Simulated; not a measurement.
Steps from a short run of molecular dynamics on a 1×1×1 supercell (3 atoms) of PtS2 (3R-MoS2 type), relaxed with r2SCAN+rVV10; forces from PBEsol in a plane-wave code, 4×4×4 mesh, Fermi-Dirac smearing of 0.052 eV, a Langevin thermostat at fixed volume, set at 600 K. Computed, non-magnetic; the trajectory is short and the cell small, so nothing here is a converged average. The structure comes from a prototype and may be hypothetical.

Cell vectors in Å:
```
 1.7391  1.0041  5.0959
-1.7391  1.0041  5.0959
 0.0000 -2.0082  5.0959
```

**Question.** At 2 fs the positions in Å are
```
Pt   0.000   0.002  -0.040
S   -0.007  -0.010   6.509
S    0.010   0.003   3.722
```
What are the forces, and how far does the free energy (smearing included) lie above that of step 0, with the atoms on their sites?

**Answer.** 0.0 meV an atom; forces in eV/Å:
```
Pt   0.002  -0.005  -0.035
S    0.014   0.015   0.072
S   -0.016  -0.010  -0.037
```

**Question.** At 4 fs the positions in Å are
```
Pt   0.000   0.003  -0.039
S   -0.013  -0.020   6.511
S    0.020   0.004   3.719
```
What are the forces, and how far does the free energy (smearing included) lie above that of step 0, with the atoms on their sites?

**Answer.** 0.1 meV an atom; forces in eV/Å:
```
Pt   0.004  -0.011  -0.043
S    0.026   0.028   0.051
S   -0.030  -0.017  -0.008
```

**Question.** At 6 fs the positions in Å are
```
Pt   0.000   0.005  -0.038
S   -0.021  -0.030   6.512
S    0.031   0.005   3.716
```
What are the forces, and how far does the free energy (smearing included) lie above that of step 0, with the atoms on their sites?

**Answer.** 0.4 meV an atom; forces in eV/Å:
```
Pt   0.005  -0.016  -0.054
S    0.040   0.041   0.037
S   -0.045  -0.026   0.017
```

**Question.** At 8 fs the positions in Å are
```
Pt   0.002   0.006  -0.037
S   -0.029  -0.039   6.514
S    0.044   0.006   3.713
```
What are the forces, and how far does the free energy (smearing included) lie above that of step 0, with the atoms on their sites?

**Answer.** 1.0 meV an atom; forces in eV/Å:
```
Pt   0.008  -0.020  -0.067
S    0.054   0.055   0.022
S   -0.062  -0.036   0.045
```

**Question.** At 14 fs the positions in Å are
```
Pt   0.005   0.009  -0.025
S   -0.051  -0.072   6.515
S    0.087   0.009   3.713
```
What are the forces, and how far does the free energy (smearing included) lie above that of step 0, with the atoms on their sites?

**Answer.** 4.2 meV an atom; forces in eV/Å:
```
Pt   0.038  -0.037  -0.109
S    0.094   0.117   0.064
S   -0.132  -0.080   0.045
```

**Question.** At 18 fs the positions in Å are
```
Pt   0.007   0.008  -0.016
S   -0.066  -0.099   6.515
S    0.116   0.015   3.711
```
What are the forces, and how far does the free energy (smearing included) lie above that of step 0, with the atoms on their sites?

**Answer.** 8.3 meV an atom; forces in eV/Å:
```
Pt   0.086  -0.055  -0.156
S    0.112   0.186   0.101
S   -0.198  -0.131   0.054
```

Run time: the PBEsol dynamics run behind this (3 atoms in its input) took 13 s (wall time) on 4 threads of Arm Neoverse V1, with a peak memory of 0.38 GiB. Launch command: `dft run input.yaml --threads 4 --pin off --max-ram 3686MiB --backend cpu --events-out ev --progress --plain --runs-dir out`. The host was shared, and the program was a development build.
